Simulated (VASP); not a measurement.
# Settings for PtS₂: self-consistent run

PtS₂, P-3m1 (no. 164), 3 atoms in the cell. R2SCAN; PAW potentials Pt, S (PBE set). VASP 6.6.1.

Wanted: energy within 0.2 meV/atom; levels at the zone centre within 0.003 eV.

What the run is for: comparing ways to start.

Levels at the zone centre: counted from the valence top at that point.

POSCAR:
```
PtS2
1.0
    3.5432000000      0.0000000000      0.0000000000
   -1.7716000000      3.0685012107      0.0000000000
    0.0000000000      0.0000000000      5.0388000000
Pt S
1 2
Direct
    0.0000000000      0.0000000000      0.0000000000
    0.6666666667      0.3333333333      0.7730000000
    0.3333333333      0.6666666667      0.2270000000
```

## How the run starts

| How the run starts | Energy less reference (meV/atom) | Levels at the zone centre, largest deviation (eV) | Time (s) |
|---|---|---|---|
| from scratch: 16 SCF iterations | 0.00 | 0.0000 | 92 |
| PBE orbitals (WAVECAR): 12 + 9 SCF iterations (time of both runs) | 0.00 | 0.0001 | 100 |
| PBE density (CHGCAR): 12 + 17 SCF iterations (time of both runs) | 0.00 | 0.0003 | 129 |
| loose PBE orbitals: 10 + 9 SCF iterations (time of both runs) | 0.00 | 0.0002 | 76 |

Chosen: from scratch: 16 SCF iterations; no other choice that stays within half of the tolerance saves 30 % of the time.

The chosen settings are those of the reference run.

Values of the reference run: Levels at the zone centre: -1.092, 0, 2.733 eV from the valence top at Gamma.

## The input

INCAR:
```
SYSTEM = PtS2
  ALGO = Normal
  EDIFF = 1E-6
  EFERMI = MIDGAP
  ENCUT = 440
  GGA_COMPAT = .FALSE.
  ISIF = 2
  ISMEAR = 0
  LASPH = .TRUE.
  LCHARG = .FALSE.
  LMIXTAU = .TRUE.
  LREAL = .FALSE.
  LWAVE = .FALSE.
  METAGGA = R2SCAN
  NELM = 120
  PREC = Accurate
  SIGMA = 0.03
```

KPOINTS:
```
k-points
0
Gamma
  8 8 5
```

Commands:
```
cat potpaw_PBE.64/Pt/POTCAR potpaw_PBE.64/S/POTCAR > POTCAR
mpirun -np 1 vasp_std > vasp.out
```

The chosen input took VASP 6.6.1 92 s on 1 core (Intel Xeon Platinum 8488C (Sapphire Rapids)), a shared host.
